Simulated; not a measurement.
This run works on a generated trial structure, not on a known crystal.

Input and command of a plane-wave DFT calculation:

```yaml
crystal:
  lattice:
    - [2.4367926396, 1.4068828864, 2.3180031245]
    - [-2.4367926396, 1.4068828864, 2.3180031245]
    - [0.0, -2.8137657729, 2.3180031245]
  atoms:
    - { symbol: Tm, position: [0.0455621238, 0.0455621238, 0.0455621238] }
    - { symbol: B, position: [0.4150878193, 0.4150878193, 0.4150878193] }
    - { symbol: B, position: [0.5638769638, 0.9128061307, 0.5638769638] }
    - { symbol: B, position: [0.5638769638, 0.5638769638, 0.9128061307] }
    - { symbol: B, position: [0.9128061307, 0.5638769638, 0.5638769638] }
basis:
  ecutwfc: 690
kpoints:
  mp_grid: { grid: [12, 12, 12] }
hamiltonian:
  xc: pbe
  pseudopotentials:
    kind: paw
    paw: { Tm: "pseudopotentials/pbe/nc/lanthanide_3plus/Tm.nc.paw" }
scf:
  occupations: { method: gaussian, width: 0.1 }
output:
  forces: true
  stress: true
  eigenvalues: true
relax:
  adjacent_minimum: "off"
  f_tol: 0.01
  max_steps: 80
  cell: { stress_tol: 0.05 }
```

```bash
dft run input.yaml --threads 1 --pin off --max-ram 2560MiB --backend cpu --events-out ev --progress --plain --runs-dir out
```

Processor: Arm Neoverse V1, 1 thread, on a host shared with other jobs.

Question: How long does it run, and how much memory does it take?

Answer: About 2.5 min, peak memory 0.51 GiB. It solves 17 bands at 189 k points (after reduction by symmetry) with about 1971 plane waves (on the last cell), in 22 SCF iterations over 5 ionic steps.

With its 4f electrons in the core of a norm-conserving potential, the lanthanide is trivalent by construction, without f bands, f moments or other valences.
